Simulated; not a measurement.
## H started at a second open point in bixbyite In2O3, 81 atoms, charge +1 (first site at 0.500, 0.500, 0.500 in fractions of the cell)

All numbers come from an electronic-structure code (PAW, plane waves, no spin–orbit coupling) at the single k point (¼, ¼, ¼) without its symmetry partners. The atoms were relaxed with PBEsol in a fixed cell; other functionals are single points on those atoms unless said otherwise. The valence top and gap of the host come from its small cell on a dense mesh, with the band extrema sought between the mesh points, lined up by the mean potential, PBEsol gap 1.04 eV, HSE06 (atoms relaxed with HSE06) gap 2.59 eV. The charge correction uses an assumed dielectric constant of 9.

Cell: a = 10.161 Å, b = 10.161 Å, c = 10.161 Å, α = 90.00°, β = 90.00°, γ = 90.00°.

Nearest atoms after relaxation, from the placed atom (for vacancies from the middle of the vacant sites): O at 0.99 Å, O at 2.22 Å, O at 2.27 Å, In at 2.30 Å, In at 2.31 Å, In at 2.32 Å, O at 2.59 Å, O at 2.66 Å.

Chemical potentials μ are those of reference phases of the elements at zero temperature by the same functional (the usual solids, diamond for C, grey Sn, and the molecules H2, N2, O2, F2, Cl2, Br2 and S8).

```
                      functional  E(defect) − E(host) − Σ nμ + q·E_VBM (eV)  monopole (eV)  alignment (eV)  formation energy at E_F = VBM (eV)  moment (μB)              wall time, shared host
                          PBEsol                                      -1.31           0.22           -0.09                               -1.18  0 (no spin)  9.6 s on NVIDIA GB200 (relaxation)
HSE06 (atoms relaxed with HSE06)                                      -2.18           0.22           -0.09                               -2.05  0 (no spin)   36 s on NVIDIA GB200 (relaxation)
```

Problem. How does the monopole term follow by hand for this cubic cell?

Solution. q²·α·e²/(4πε₀)/(2εL) with the Madelung constant α = 2.837 and e²/4πε₀ = 14.40 eV·Å: 1 × 2.837 × 14.40 / (2 × 9 × 10.161) = 0.22 eV.

HSE06 (atoms relaxed with HSE06) one-electron levels near the gap (the ten most localised at most), from the host's valence top, not corrected for the charge's images:

| level (eV) | spin | filling | atoms sharing it | element of the atom with most weight |
| --- | --- | --- | --- | --- |
| -0.09 | both | 2.00 | 40.1 | spread |
| -0.07 | both | 2.00 | 41.0 | spread |
| -0.05 | both | 2.00 | 42.0 | spread |
| -0.04 | both | 2.00 | 38.3 | spread |
| -0.04 | both | 2.00 | 41.4 | spread |
| -0.02 | both | 2.00 | 36.5 | spread |
| -0.01 | both | 2.00 | 32.5 | spread |
| 0.06 | both | 2.00 | 37.6 | spread |
| 0.07 | both | 2.00 | 43.2 | spread |
| 0.10 | both | 2.00 | 41.8 | spread |

All elements are taken at their own reference at once; growth conditions shift these energies, within the limits that competing phases set.

One k point and a cell of this size can leave errors of several tenths of an eV in such numbers.
